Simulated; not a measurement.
All numbers below come from DFT PBE, scalar-relativistic, plane waves, PAW. All cells share a 420 eV cutoff and Γ-centred k meshes spaced about 0.3 Å⁻¹ or finer (0.25 for metals, 2π included). No spin polarisation.

Relaxed structures of HfH3F, with energies over the first row. Coordination counts F or H atoms around Hf (for each partner element, those within 1.25 times its shortest distance or 1.15 times the sum of covalent radii, where it is the nearest in units of that sum or under 1.3).

```tsv
#	form	sites	V (Å³/atom)	coordination	ΔE (meV/atom)
1	Cmcm	Hf 4c; H 8f, 4c; F 4c	10.4	Hf 10	0
2	Amm2	Hf 2a; H 2b, 4d; F 2b	9.5	Hf 8	131
3	R3m	Hf 3a; H 9b; F 3a	10.1	Hf 7	160
```

A further structure, relaxed alike:

```xyz
10
Lattice="1.6987 -5.3594 0.0000 1.6987 5.3594 0.0000 0.0000 0.0000 6.7903" Properties=species:S:1:pos:R:3 pbc="T T T"
Hf    0.0000    0.0000    3.3952
Hf    0.0000    0.0000    0.0000
H     1.6987   -1.0349    3.1190
H     1.6987    1.0349    3.6714
H     1.6987    1.0349    6.5142
H     1.6987   -1.0349    0.2762
H     1.6987   -4.2589    5.0928
H     1.6987    4.2589    1.6976
F     1.6987    4.1319    5.0928
F     1.6987   -4.1319    1.6976
```

Problem. Place it among the others.

Solution. It is the highest, 171 meV/atom above row 1, with space group Cmcm (No. 63) and 12.4 Å³/atom. Counting F or H atoms around Hf, this cell has Hf 8 and row 1 has Hf 10. Hf has 6 H at 2.01–2.02 Å and 2 F at 2.09 Å; around H on a site of symmetry m lie 2 Hf at 2.01 Å, 3 H at 2.14–2.22 Å and 2 F at 2.61 Å; H on a site of symmetry m2m is surrounded by 2 Hf at 2.02 Å, 4 H at 2.22 Å and 1 F at 2.33 Å; F is surrounded by 2 Hf at 2.09 Å, 1 H at 2.33 Å and 4 H at 2.61 Å.

No dispersion correction is applied, so the spacing and binding between layers, chains or molecules are poorly described (Cmcm at 10.4 Å³/atom, Cmcm at 12.4 Å³/atom), and this can change margins and order among such cells. Spin–orbit coupling, which can matter for Hf, is left out. With hydrogen, zero-point motion can shift such differences by 10 meV/atom or more. Cells relaxed within their symmetry can be saddle points.

Run times: 4 of the runs behind this (PBE cell relaxation; inputs of 5 to 10 atoms) needed 24 s to 19 min of wall time each, on one thread of AMD EPYC 7R43 (Zen 3). Launch command: `dft run input.yaml --threads 1 --pin off --max-ram 2560MiB --backend cpu --events-out ev --progress --plain --runs-dir out`. The hosts were shared, so the times are rough. The program was a development build.
